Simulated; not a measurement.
Method: DFT PBE, scalar-relativistic, plane waves, PAW. All cells share a 420 eV cutoff and Γ-centred k meshes spaced at most about 0.3 Å⁻¹ (about 0.25 or finer for metals, 2π included). No spin polarisation.

All energies are static (0 K, no zero-point motion).

Two relaxed structures of ScS₄:

A.

Space group C2/m (No. 12). a = 6.850 Å, b = 3.435 Å, c = 8.831 Å, α = 90.00°, β = 93.39°, γ = 90.00°
```json
{"atom": "Sc", "site": "2a", "symmetry": "2/m", "x": "0.0000", "y": "0.0000", "z": "0.0000"}
{"atom": "S", "site": "4i", "symmetry": "m", "x": "0.8091", "y": "0.5000", "z": "0.8377"}
{"atom": "S", "site": "4i", "symmetry": "m", "x": "0.7449", "y": "0.0000", "z": "0.5777"}
```

B.

Space group P4/nbm:1 (No. 125). a = 5.568 Å, b = 5.568 Å, c = 7.175 Å, α = 90.00°, β = 90.00°, γ = 90.00°
```json
{"atom": "Sc", "site": "2a", "symmetry": "422", "x": "0.5000", "y": "0.5000", "z": "0.0000"}
{"atom": "S", "site": "8m", "symmetry": "..m", "x": "0.8690", "y": "0.3690", "z": "0.2209"}
```

Question: Which form is favoured at zero pressure, and by what margin per atom?

Answer: B is lower, by 127 meV/atom. A has space group C2/m (No. 12), 20.7 Å³/atom and no gap on its mesh; B has space group P4/nbm (No. 125), 22.2 Å³/atom and no gap. Counting S atoms around Sc (those within 1.25 times the shortest such distance or 1.15 times the sum of covalent radii), A has Sc 6 and B has Sc 8. A holds S–S chains (shortest 2.20 Å); B holds S–S pairs (shortest 2.06 Å). Both come from invented guesses.

Weakly bound directions are ill-defined at this level, which has no dispersion term (C2/m, P4/nbm), and this can change margins and order among such cells. In C2/m an odd number of electrons in the primitive cell allows no gap without spin; a larger cell or a magnetic state could open one. A magnetic state wasn't ruled out in cells without spin, among them C2/m. Cells relaxed within their symmetry can be saddle points.
